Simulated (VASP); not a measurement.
A run of VASP 6.6.1 is set up as follows.

The input INCAR:

```
SYSTEM = Rb
PREC = Accurate
ENCUT = 520
EDIFF = 1E-8
ISMEAR = -1
SIGMA = 0.03
LREAL = .False.
LASPH = .True.
NELM = 80
ALGO = Normal
ISIF = 2
LWAVE = .False.
LCHARG = .False.
GGA = PE
LEFG = .True.
NBANDS = 10
```

KPOINTS

```
Automatic mesh
0
Gamma
  11 11 11
  0 0 0
```

The input POSCAR:

```
Rb
1.0
    0.0000000000      3.5034013123      3.5034013123
    3.5034013123      0.0000000000      3.5034013123
    3.5034013123      3.5034013123      0.0000000000
Rb
1
Direct
    0.0000000000      0.0000000000      0.0000000000
```

Potentials or basis: VASP PAW PBE potentials, release 64 (Rb_sv).

The run is started by

```sh
$ cat potpaw_PBE.64/Rb_sv/POTCAR > POTCAR
$ mpirun -np 1 vasp_std > vasp.out
```

Question: Estimate the pressure.

Answer: 0.2 GPa.

Question: What does it give for the band gap on the k mesh?

Answer: None (metal or under the smearing width).

Electric field gradients, principal values (V/Å²):
| atom | Vxx | Vyy | Vzz |
| --- | --- | --- | --- |
| 1 Rb | 0.000 | 0.000 | 0.000 |

The VASP run behind this took 62 s of wall time on one MPI rank of Intel Xeon Platinum 8259CL (Skylake/Cascade Lake). The host was shared, so the time is rough.
